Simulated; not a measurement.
## Structure search for Sn₂Pb₃S₅

Theory: DFT PBE, scalar-relativistic, plane waves, PAW. Settings: cutoff 420 eV, Γ-centred meshes spaced at most about 0.3 Å⁻¹, and about 0.25 Å⁻¹ or finer for metals (2π included), Gaussian smearing. No spin polarisation.

Energies over the elements count from the elements' standard structures at the same level, with no fitted energy shifts. The references include grey tin.

All energies are static (0 K, no zero-point motion). Only the structures computed here compete, so a lower one can exist. The k mesh leaves some 4 meV/atom of noise in the energy of each metallic cell. These runs have no spin–orbit coupling, which can matter for Pb. The reference form of S is held partly by dispersion forces, which this level lacks.

Invented guesses were relaxed alike, and ends that match in structure were merged. ΔE counts from the first row. Coordination counts S atoms around Pb and Sn (those within 1.25 times the shortest such distance or 1.15 times the sum of covalent radii, 1.27 where that leaves under three; the shortest distance is added where it exceeds 1.18 times the sum of covalent radii; a slash parts the counts of unlike sites). The ends were matched against large subsets of the Crystallography Open Database and the Materials Project, so a missing match doesn't prove that a structure is unreported.

```csv
#,reached from,type and space group,atoms,Å³/atom,coordination,ΔE (meV/atom),gap on mesh (eV),in databases
1,Sn and Pb ordered on rock salt sites,R-3m (No. 166),10,26.3,"Sn 6 from 2.9 Å, Pb 6 from 3.0 Å",0,0.04,no match
2,Sn and Pb ordered on rock salt sites,R-3m (No. 166),10,26.3,"Sn 6 from 2.9 Å, Pb 6 from 3.0 Å",1,0.08,no match
3,Sn and Pb ordered on rock salt sites,I4/mmm (No. 139),10,26.3,"Sn 6 from 2.9 Å, Pb 6/6 from 3.0 Å",1,0.04,no match
```

The first two are tied within the noise. The first: Space group R-3m (No. 166), trigonal, a = 4.207 Å, c = 51.480 Å. Around Sn lie 6 S at 2.94 Å; around Pb on a site of symmetry 3m lie 6 S at 2.99–3.00 Å; Pb on a site of symmetry -3m has 6 S at 3.00 Å; around S on a site of symmetry 3m lie 3 Sn at 2.94 Å and 3 Pb at 3.00 Å; around S on a second site of symmetry 3m lie 6 Pb at 2.99–3.00 Å; 1 more site not described. Its energy over the elements is −0.49 eV/atom. A negative formation energy is needed for stability but isn't enough: competing phases decide. An observed structure of this formula, if there is one, may be missing.

```cif
data_structure
_symmetry_space_group_name_H-M 'R-3m:H'
_symmetry_Int_Tables_number 166
_cell_length_a 4.2072
_cell_length_b 4.2072
_cell_length_c 51.4799
_cell_angle_alpha 90.000
_cell_angle_beta 90.000
_cell_angle_gamma 120.000
_cell_volume 789.12
loop_
_atom_site_label
_atom_site_type_symbol
_atom_site_symmetry_multiplicity
_atom_site_Wyckoff_symbol
_atom_site_fract_x
_atom_site_fract_y
_atom_site_fract_z
_atom_site_occupancy
Sn1 Sn 6 c 0.00000 0.00000 0.19893 1
Pb1 Pb 6 c 0.33333 0.66667 0.26529 1
Pb2 Pb 3 a 0.00000 0.00000 0.00000 1
S1 S 6 c 0.66667 0.33333 0.23101 1
S2 S 6 c 0.00000 0.00000 0.29929 1
S3 S 3 b 0.33333 0.66667 0.16667 1
```

The second: Space group R-3m (No. 166), trigonal, a = 4.205 Å, c = 51.528 Å. Sn is surrounded by 6 S at 2.94 Å; Pb on a site of symmetry 3m is surrounded by 6 S at 2.99–3.00 Å; Pb on a site of symmetry -3m is surrounded by 6 S at 3.00 Å; S on a site of symmetry 3m is surrounded by 3 Sn at 2.94 Å and 3 Pb at 3.00 Å; 2 more sites not described. Counting S atoms around Pb and Sn, the first and the second both have Sn 6 from 2.9 Å, Pb 6 from 3.0 Å. Shaken at random and relaxed again, row 1 came back. Shaken at random and relaxed again, row 2 came back. Cells without such a test can be saddle points.

```
Sn Pb S
1.0
     2.10250    1.21388   17.17588
    -2.10250    1.21388   17.17588
     0.00000   -2.42776   17.17588
Sn Pb S
2 3 5
Cartesian
  0.0000 0.0000 46.3571
  0.0000 0.0000 5.1705
  0.0000 0.0000 36.1049
  0.0000 0.0000 15.4227
  0.0000 0.0000 25.7638
  0.0000 0.0000 20.6943
  0.0000 0.0000 0.0000
  0.0000 0.0000 30.8334
  0.0000 0.0000 10.3520
  0.0000 0.0000 41.1756
```
